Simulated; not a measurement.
**Structure search for Ho3Ge2F**

Method: DFT PBE, scalar-relativistic, plane waves, PAW, and for the lanthanide a 4f-in-core norm-conserving potential. All cells share a 690 eV cutoff and Γ-centred k meshes spaced at most about 0.3 Å⁻¹ (about 0.25 or finer for metals, 2π included). No spin polarisation.

The zero of energy is the elements' standard structures at the same level (F₂ as a molecule); no fitted shifts are applied.

These are static total energies at zero pressure. Only the structures computed here compete, so a lower one can exist. Kohn–Sham gaps at this level usually fall short of measured ones.

Invented guesses were relaxed alike, and ends that match in structure were merged. ΔE counts from the first row. Coordination counts Ge or Ho atoms around F (for each partner element, those within 1.25 times its shortest distance or 1.15 times the sum of covalent radii, where it is the nearest in units of that sum or under 1.3). The ends were matched against large subsets of the Crystallography Open Database and the Materials Project, so a missing match doesn't prove that a structure is unreported.

```json
{"#": "1", "reached from": "random cell", "type and space group": "R-3m (No. 166)", "atoms": "6", "Å³/atom": "27.7", "coordination": "F 2", "ΔE (meV/atom)": "0", "gap on mesh (eV)": "0.17", "in databases": "no match"}
{"#": "2", "reached from": "Eu2H3Br type (P-3m1)", "type and space group": "P-3m1 (No. 164)", "atoms": "6", "Å³/atom": "22.4", "coordination": "F 6", "ΔE (meV/atom)": "103", "gap on mesh (eV)": "0.00", "in databases": "no match"}
{"#": "3", "reached from": "AlSi3W2 type (P4mm)", "type and space group": "P4mm (No. 99)", "atoms": "6", "Å³/atom": "22.8", "coordination": "F 1", "ΔE (meV/atom)": "240", "gap on mesh (eV)": "0.00", "in databases": "no match"}
```

The lowest: Space group R-3m (No. 166), trigonal, a = 4.313 Å, c = 30.899 Å. Around Ho on a site of symmetry -3m lie 6 Ge at 3.01 Å; around Ho on a site of symmetry 3m lie 1 F at 2.16 Å and 3 Ge at 2.81 Å; Ge has 3 Ho at 2.81 Å and 3 Ho at 3.01 Å; around F lie 2 Ho at 2.16 Å. Its energy over the elements is −1.405 eV/atom. A negative formation energy is needed for stability but isn't enough: competing phases decide. An observed structure of this formula, if there is one, may be missing.

```cif
data_structure
_symmetry_space_group_name_H-M 'P 1'
_symmetry_Int_Tables_number 1
_cell_length_a 10.5962
_cell_length_b 10.5962
_cell_length_c 10.5962
_cell_angle_alpha 23.484
_cell_angle_beta 23.484
_cell_angle_gamma 23.484
_cell_volume 165.90
loop_
_atom_site_label
_atom_site_type_symbol
_atom_site_fract_x
_atom_site_fract_y
_atom_site_fract_z
_atom_site_occupancy
Ho1 Ho 0.50000 0.50000 0.50000 1
Ho2 Ho 0.06989 0.06989 0.06989 1
Ho3 Ho 0.93011 0.93011 0.93011 1
Ge1 Ge 0.22131 0.22131 0.22131 1
Ge2 Ge 0.77870 0.77870 0.77870 1
F1 F 0.00000 0.00000 0.00000 1
```

The second: Space group P-3m1 (No. 164), trigonal, a = 4.169 Å, c = 8.909 Å. Around Ho on a site of symmetry 3m lie 3 F at 2.76 Å and 3 Ge at 2.80 Å; around Ho on a site of symmetry -3m lie 6 Ge at 2.94 Å; Ge has 6 Ho at 2.80–2.94 Å; F has 6 Ho at 2.76 Å. Counting Ge or Ho atoms around F, the first has F 2 and the second has F 6. Cells relaxed within their symmetry can be saddle points. Some candidate types were left out of the draw beforehand, so a known form may be missing.

The lanthanide is trivalent by construction, without f bands, f moments or other valences. The reference runs of the other elements, and any phases without the lanthanide, used 420 eV, which shifts energies against them by under 10 meV/atom. The lanthanide's reference is the lowest of its hcp, dhcp and fcc cells.
